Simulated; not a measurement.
Structure search for SnC₄

Theory: DFT PBE, scalar-relativistic, plane waves, PAW. Settings: cutoff 420 eV, Γ-centred meshes spaced at most about 0.3 Å⁻¹, and about 0.25 Å⁻¹ or finer for metals (2π included), Gaussian smearing. No spin polarisation.

The zero of energy is the elements' standard structures at the same level; no fitted shifts are applied. The references include grey tin.

Temperature and zero-point effects are left out. The comparison covers the computed candidates alone. For metals, differences of a few meV/atom aren't resolved. Weakly bound directions are ill-defined at this level, which has no dispersion term (P-3m1 at 16.8 Å³/atom, P-3m1 at 19.1 Å³/atom, P3m1), and this can change margins and order among such cells. The reference form of C is held partly by dispersion forces, which this level lacks.

Invented guesses were relaxed alike, and ends that match in structure were merged. ΔE counts from the first row. Coordination counts C atoms around Sn (those within 1.25 times the shortest such distance or 1.15 times the sum of covalent radii, 1.27 where that leaves under three; a plus sign parts nearer from farther groups; the shortest distance is added where it exceeds 1.18 times the sum of covalent radii; a slash parts the counts of unlike sites). The ends were matched against large subsets of the Crystallography Open Database and the Materials Project, so a missing match doesn't prove that a structure is unreported.

```json
{"#": "1", "reached from": "a cell proposed by chemical analogy", "type and space group": "P-3m1 (No. 164)", "atoms": "15", "Å³/atom": "16.8", "coordination": "Sn 6+6 from 4.4 Å/48 from 5.9 Å", "ΔE (meV/atom)": "0", "gap on mesh (eV)": "0.00", "in databases": "no match"}
{"#": "2", "reached from": "a cell proposed by chemical analogy", "type and space group": "P-3m1 (No. 164)", "atoms": "10", "Å³/atom": "19.1", "coordination": "Sn 4+13 from 4.2 Å", "ΔE (meV/atom)": "20", "gap on mesh (eV)": "0.00", "in databases": "no match"}
{"#": "3", "reached from": "a cell proposed by chemical analogy", "type and space group": "P3m1 (No. 156)", "atoms": "10", "Å³/atom": "19.4", "coordination": "Sn 4+13 from 4.2 Å/6+12 from 4.5 Å", "ΔE (meV/atom)": "21", "gap on mesh (eV)": "0.00", "in databases": "no match"}
```

The lowest: Space group P-3m1 (No. 164), trigonal, a = 4.283 Å, c = 15.893 Å. Around Sn on a site of symmetry -3m lie 6 Sn at 2.94 Å; around Sn on a site of symmetry 3m lie 3 Sn at 2.94 Å; C is surrounded by 3 C at 1.43 Å. Its energy over the elements is +0.08 eV/atom. A positive value: parting into the elements would lower its energy. An observed structure of this formula, if there is one, may be missing.

```xyz
15
Lattice="4.2835 0.0000 0.0000 -2.1417 3.7096 0.0000 0.0000 0.0000 15.8931" Properties=species:S:1:pos:R:3 pbc="T T T"
Sn    0.0000    0.0000    7.9466
Sn    2.1417    1.2365    9.5375
Sn    0.0000    2.4731    6.3556
C     3.5696    1.2366    2.2431
C     0.7139    1.2366    2.2431
C     1.4279    0.0000    2.2431
C     2.8556    0.0000    2.2431
C     1.4278    2.4730    2.2431
C     2.8557    2.4730    2.2431
C     0.7139    1.2366   13.6500
C    -0.7139    3.7096   13.6500
C    -0.7139    1.2366   13.6500
C     0.7139    3.7096   13.6500
C     1.4278    2.4731   13.6500
C    -1.4278    2.4731   13.6500
```

The second: Space group P-3m1 (No. 164), trigonal, a = 4.917 Å, c = 9.107 Å. Sn has 3 Sn at 2.93 Å; C on a site of symmetry 3m has 3 C at 1.42 Å; around C on a site of symmetry m lie 3 C at 1.42 Å. Counting C atoms around Sn, the first has Sn 6+6 from 4.4 Å/48 from 5.9 Å and the second has Sn 4+13 from 4.2 Å. The first and the second both hold C–C nets. Cells relaxed within their symmetry can be saddle points. Some structure types and database cells were kept out of the candidates from the start, so a known form may be missing.
